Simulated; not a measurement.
A run on B₄SbP₃ as one 8-atom ordering (Pmm2) on the zincblende lattice left the output below. The cell was relaxed beforehand with r2SCAN.

The cell given to it:
```xyz
8
Lattice="3.3253 0.0000 0.0000 0.0000 6.6682 0.0000 0.0000 0.0000 4.7198" Properties=species:S:1:pos:R:3 pbc="T T T"
P     0.0000    1.5928    0.0008
B     1.6626    1.5073    3.6173
P     1.6626    0.0000    2.3919
B     0.0000    0.0000    1.2498
P     0.0000    5.0753    0.0008
B     1.6626    5.1609    3.6173
Sb    1.6626    3.3341    2.3449
B     0.0000    3.3341    0.9366
```

The output, standing remarks left out:
```
scf.n_extra_bands = 12 over 42 filled bands (N_el = 42.0): the run solves 54 bands
Pseudopotential: P, paw_fr, valence charge 5, recommended cutoff 420 eV (normal)
Pseudopotential: B, paw_fr, valence charge 3, recommended cutoff 420 eV (normal)
Pseudopotential: Sb, paw_fr, valence charge 15, recommended cutoff 420 eV (normal)
Functional definition: PBE
Crystal: 8 atoms, lattice volume = 104.655 Å³
Basis set: ecut = 420 eV, 2071 PW (Γ)
Symmetry: 4 space group operations + 4 with time reversal
Magnetic group: BNS 25.58 (UNI 156)
k-points: 60 of 192 (time reversal used)
preconditioner: auto → Resta (q_TF=auto, 2.343 Å⁻¹)  ε∞=5.2  [insulator: Δε(μ)=1.417 eV  σ=0.020 eV  ℏωp=20.5 eV]
Free energy (F): -9378.723085 eV
Fermi energy:    10.593403 eV
--- Forces (eV/Å), atoms counted from 1 ---
  atom   1  P       0.00000    -0.02031    -0.00065
  atom   2  B       0.00000    -0.02818      0.05622
  atom   3  P       0.00000      0.00000    -0.05235
  atom   4  B       0.00000      0.00000      0.00471
  atom   5  P       0.00000      0.02031    -0.00065
  atom   6  B       0.00000      0.02818      0.05622
  atom   7  Sb      0.00000      0.00000      0.05843
  atom   8  B       0.00000      0.00000    -0.12190
--- Stress (GPa, compression-positive) ---
        1.264826       0.000000       0.000000
        0.000000       1.285042       0.000000
        0.000000       0.000000       1.285826
  P = ⅓ Tr σ = 1.2786 GPa (12.786 kbar)
--- Band table (eV; the first three rows and the last of 60) ---
  k-point 0: bands = […, 8.3329, 8.3329, 9.6987, 9.6987, 9.8968, 9.8968, 10.3056, 10.3056, 10.9411, 10.9411, 11.3002, 11.3002, 12.9106, 12.9106, …]
  k-point 1: bands = […, 8.2283, 8.2283, 9.1407, 9.1407, 9.3482, 9.3482, 9.8844, 9.8844, 10.8702, 10.8702, 11.6658, 11.6658, 12.7908, 12.7908, …]
  k-point 2: bands = […, 7.7402, 7.7402, 7.9538, 7.9538, 8.5039, 8.5039, 9.5042, 9.5042, 10.9836, 10.9836, 11.9172, 11.9172, 12.8220, 12.8220, …]
  k-point 59: bands = […, 6.7404, 6.7404, 6.7932, 6.7932, 6.9278, 6.9278, 7.2647, 7.2647, 13.3725, 13.3725, 13.6935, 13.6935, 13.9404, 13.9404, …]
```

The file bands.tsv (bands near the Fermi energy, numbered from 0, rounded):
```tsv
# k_distance	band_32	band_33	band_34	band_35	band_36	band_37	band_38	band_39	band_40	band_41	band_42	band_43	band_44	band_45	band_46	band_47	band_48	band_49
# fermi_ev = 10.593403
# [0, 0, 0] at k_distance = 0.000000
# [0.5, 0, 0] at k_distance = 0.944760
# [0.5, 0.5, 0] at k_distance = 1.415894
# [0, 0.5, 0] at k_distance = 2.360653
# [0, 0, 0.5] at k_distance = 3.176134
# [0.5, 0, 0.5] at k_distance = 4.120894
# [0.5, 0.5, 0.5] at k_distance = 4.592028
# [0, 0.5, 0.5] at k_distance = 5.536788
# [0, 0, 0.174479] at k_distance = 6.176907
# levels_relative_to = fermi_ev
0.000	-3.126	-3.126	-2.260	-2.260	-0.895	-0.895	-0.697	-0.697	-0.288	-0.288	0.348	0.348	0.707	0.707	2.317	2.317	2.439	2.439
0.945	-4.877	-4.877	-4.573	-4.573	-4.123	-4.123	-3.177	-3.177	-1.875	-1.875	0.380	0.380	0.533	0.533	0.678	0.678	1.028	1.028
1.416	-5.062	-5.062	-4.975	-4.975	-4.649	-4.649	-4.097	-4.097	-3.889	-3.889	1.453	1.453	2.003	2.003	2.236	2.236	2.327	2.327
2.361	-3.736	-3.736	-2.931	-2.931	-2.760	-2.760	-1.657	-1.657	-0.289	-0.289	0.808	0.808	1.540	1.540	2.736	2.736	2.747	2.747
3.176	-3.218	-3.218	-3.021	-3.021	-2.296	-2.296	-2.069	-2.069	-1.138	-1.138	0.604	0.604	0.997	0.997	2.188	2.188	2.769	2.769
4.121	-5.908	-5.908	-3.075	-3.075	-2.552	-2.552	-2.390	-2.390	-1.768	-1.768	2.065	2.065	2.729	2.729	3.321	3.321	3.802	3.802
4.592	-4.721	-4.721	-3.853	-3.853	-3.800	-3.800	-3.666	-3.666	-3.329	-3.329	2.779	2.779	3.100	3.100	3.347	3.347	3.674	3.674
5.537	-3.323	-3.323	-3.087	-3.087	-2.936	-2.936	-2.420	-2.420	-1.339	-1.339	1.884	1.884	2.266	2.266	2.370	2.370	3.341	3.341
6.177	-3.098	-3.098	-2.378	-2.378	-1.501	-1.501	-1.288	-1.288	-0.736	-0.736	0.276	0.276	1.100	1.100	2.178	2.178	2.403	2.403
```
In order the rows are Γ, X, S, Y, Z, U, R, T, Γ–Z (0.35).

Q: Which of these blocks stood in the input: relax, gw, phonons, dielectric, magnetization (spin_orbit)?

A: magnetization (spin_orbit). A single point prints forces and stress when the output block asks for them.

Q: Which k mesh was typed?

A: 8×4×6, Γ-centred. This is one of several that fit.

Q: How were the bands filled?

A: With smearing of width σ = 0.02 eV (Fermi-Dirac in this run).

Run as `dft run input.yaml --threads 4 --pin off --max-ram 6451MiB --backend cpu --events-out ev --progress --plain --runs-dir out`. It took 71 s on 4 threads of AMD EPYC (Zen 3), with other jobs on the host; peak host memory 1.2 GiB.

Values at 0 K without nuclear motion; no magnetic order is allowed, and the phase may be a hypothetical one.
